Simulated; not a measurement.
SnTe₂, before and after

A trial structure of SnTe₂ was built thus: sheets of the TaTe2 type stacked in turn (P6_3mc, No. 186) (elements of the layers in order: SnTe2 (TaTe2 type), SnTe2 (TaTe2 type)). A sheet's type names the database crystal that the layer was cut from.

start.cif

```cif
data_structure
_symmetry_space_group_name_H-M 'P 1'
_symmetry_Int_Tables_number 1
_cell_length_a 3.3602
_cell_length_b 3.3602
_cell_length_c 13.3521
_cell_angle_alpha 90.000
_cell_angle_beta 90.000
_cell_angle_gamma 120.000
_cell_volume 130.56
loop_
_atom_site_label
_atom_site_type_symbol
_atom_site_fract_x
_atom_site_fract_y
_atom_site_fract_z
_atom_site_occupancy
Sn1 Sn 0.33333 0.66667 0.12193 1
Sn2 Sn 0.66667 0.33333 0.62193 1
Te1 Te 0.66667 0.33333 0.00000 1
Te2 Te 0.00000 0.00000 0.24386 1
Te3 Te 0.33333 0.66667 0.50000 1
Te4 Te 0.00000 0.00000 0.74386 1
```

Level of theory: DFT PBE+D3(BJ), scalar-relativistic, plane waves, PAW. Cutoff 420 eV, Gaussian smearing, Γ-centred meshes. Cell and atoms relax first on a coarse mesh and then on a finer one. In between, the cell is made exact in the group found at 0.06 Å. In metals the finer mesh still leaves noise of several meV/atom or more. The steps can't lower the symmetry of their start. No spin polarisation.

end.cif

```cif
data_structure
_symmetry_space_group_name_H-M 'P 1'
_symmetry_Int_Tables_number 1
_cell_length_a 4.1911
_cell_length_b 4.1911
_cell_length_c 12.0159
_cell_angle_alpha 90.000
_cell_angle_beta 90.000
_cell_angle_gamma 120.000
_cell_volume 182.79
loop_
_atom_site_label
_atom_site_type_symbol
_atom_site_fract_x
_atom_site_fract_y
_atom_site_fract_z
_atom_site_occupancy
Sn1 Sn 0.33333 0.66667 0.12021 1
Sn2 Sn 0.66667 0.33333 0.62021 1
Te1 Te 0.66667 0.33333 0.97432 1
Te2 Te 0.00000 0.00000 0.27126 1
Te3 Te 0.33333 0.66667 0.47432 1
Te4 Te 0.00000 0.00000 0.77126 1
```

The symmetry stays P6_3mc (No. 186). The volume per atom grows by 40.0 %, from 21.8 to 30.5 Å³. The shortest distance goes from 2.53 Å (Sn–Te) to 2.99 Å (Sn–Te). The ratio c/a of the conventional cell changes by a factor of 0.72. The energy falls by about 1.8 eV/atom (the start's value is from the coarse mesh).

| Quantity | Value |
| --- | --- |
| Volume per atom | 30.46 Å³ |
| Density | 6.79 g/cm³ |
| Formation energy | −0.14 eV/atom |
| Gap on the 12×12×4 mesh of the 6-atom cell | 0 eV (a metal) |

Energies over the elements count from the elements' standard structures at the same level, with no fitted energy shifts. The references include grey tin. Whether it is stable depends on the other phases of the system, which aren't compared here.

The last run used Gaussian smearing of 0.10 eV. These runs have no spin–orbit coupling, which can matter for Te. Symmetry constrained the relaxation, so the result can be a saddle point. In all, the 3 runs took 9.5 min on 1 thread of Arm Neoverse V2 (shared host).
